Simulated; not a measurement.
AuCu3-type YSn₃: a workflow

The computed numbers are results of PBE, scalar-relativistic (no spin polarisation) in a plane-wave PAW code at 420 eV, 8×8×8 k-mesh, Gaussian smearing of 0.05 eV. The datasets are the program's generated set soft_2.

The compound is reported in the structure type of the start.

Starting cell:

```
Y Sn
1.0
     4.68150    0.00000    0.00000
     0.00000    4.68150    0.00000
     0.00000    0.00000    4.68150
Y Sn
1 3
Direct
  0.00000 0.00000 0.00000
  0.00000 0.50000 0.50000
  0.50000 0.50000 0.00000
  0.50000 0.00000 0.50000
```

The first steps of the search for zero pressure:

```tsv
run	level	k-mesh	kind	V (Å³/atom)	P (GPa)	gap on the mesh (eV)
1	PBE	8×8×8	fixed cell	25.65	1.7	metal
2	PBE	8×8×8	fixed cell	25.94	1.0	metal
```

Question: At which volume does PBE reach zero pressure?

Answer: 26.38 Å³/atom, about 2.8 % over the start.

The steps that followed:

```tsv
run	level	k-mesh	kind	V (Å³/atom)	P (GPa)	E − E(final) (meV/atom)	gap on the mesh (eV)
3	PBE	8×8×8	fixed cell	26.38	0.0	0.0	metal
```

Cell and atoms are those of this level's equilibrium.

The final structure (symmetry read at 0.01 Å). Symmetry: Pm-3m, No. 221, cubic system. The conventional cell has a = 4.725 Å, b = 4.725 Å, c = 4.725 Å, α = 90.00°, β = 90.00°, γ = 90.00°. Around Y (site symmetry m-3m) lie 12 Sn at 3.34 Å. Sn (site symmetry 4/mmm) has 4 Y at 3.34 Å and 8 Sn at 3.34 Å as nearest neighbours. (Neighbours are counted to 15 % beyond the shortest distance.)

| atom | site | symmetry | x | y | z |
| --- | --- | --- | --- | --- | --- |
| Y | 1a | m-3m | 0.0000 | 0.0000 | 0.0000 |
| Sn | 3c | 4/mm.m | 0.0000 | 0.5000 | 0.5000 |

At the final geometry the gap, band path included, is zero (metallic). The equation of state gives B0 = 57 GPa and B0′ = 4.4. Against the elements' standard states, run alike and uncorrected, the formation energy is -0.46 eV/atom. 

**Reading the result.**

The calculation's cell holds 53 valence electrons, an odd number. Without magnetic order each band takes two, so one stays part-filled and the crystal must be a metal. (Only strong correlation, outside this picture, could make a Mott insulator of it.)

Cost: 11 of the runs behind this (PBE single point; inputs of 4 atoms) needed 3.2 to 27 s of wall time each (median 3.3 s), on 2 threads of Arm Neoverse V1. Launch command: `dft run input.yaml --threads 2 --pin off --max-ram 2662MiB --backend cpu --events-out ev --progress --plain --runs-dir out`. The hosts were shared, and the program was a development build.
